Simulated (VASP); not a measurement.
A run of VASP 6.6.1 is set up as follows.

POSCAR

```
MgTe
1.0
    4.5776356483     -0.0242614689      0.0000000000
   -2.3098288726      3.9764794951      0.0000000000
    0.0000000000      0.0000000000      7.4550892570
Mg Te
2 2
Direct
    0.3329164660      0.6666392773     -0.0006093774
    0.6670835340      0.3333607227      0.4993906226
    0.3362578537      0.6667228731      0.3756093774
    0.6637421463      0.3332771269      0.8756093774
```

INCAR.step1

```
PREC = Accurate
ENCUT = 520
ISMEAR = 0
SIGMA = 0.01
LREAL = False
LASPH = True
NELM = 100
NBANDS = 16
GGA = PE
ALGO = Normal
EDIFF = 1E-4
LWAVE = True
LCHARG = False
```

File INCAR.step2:

```
PREC = Accurate
ENCUT = 520
EDIFF = 1E-6
ISMEAR = 0
SIGMA = 0.01
LREAL = False
LASPH = True
NELM = 100
ALGO = Normal
ISIF = 2
LWAVE = False
LCHARG = False
METAGGA = R2SCAN
LMIXTAU = True
NBANDS = 16
ISTART = 1
```

KPOINTS

```
Automatic mesh
0
Gamma
  6 6 4
```

Potentials or basis: VASP PAW PBE potentials, release 64 (Mg, Te).

The run is started by

```console
$ cat potpaw_PBE.64/Mg/POTCAR potpaw_PBE.64/Te/POTCAR > POTCAR
$ cp INCAR.step1 INCAR
$ mpirun -np 1 vasp_std > vasp.out
$ cp INCAR.step2 INCAR
$ mpirun -np 1 vasp_std > vasp.out
```

Q: Predict the band gap on the k mesh.

A: 3.12 eV, direct.

Q: Estimate the pressure.

A: -0.1 GPa.

Stress tensor (GPa, compression positive):
```
-0.11  0.14  0.00
 0.14 -0.10  0.00
 0.00  0.00 -0.09
```

Caveat: the PAW data sets were made with another functional, which shifts forces and pressure a little; spin-orbit coupling is left out, which moves the levels of the heavy elements. A k mesh can miss the band edges.

Timing: the r2SCAN single point behind this (4 atoms in its input) took 3.9 min of wall time on one MPI rank of Intel Xeon Platinum 8488C (Sapphire Rapids). The host was shared with other jobs, which can slow a run.
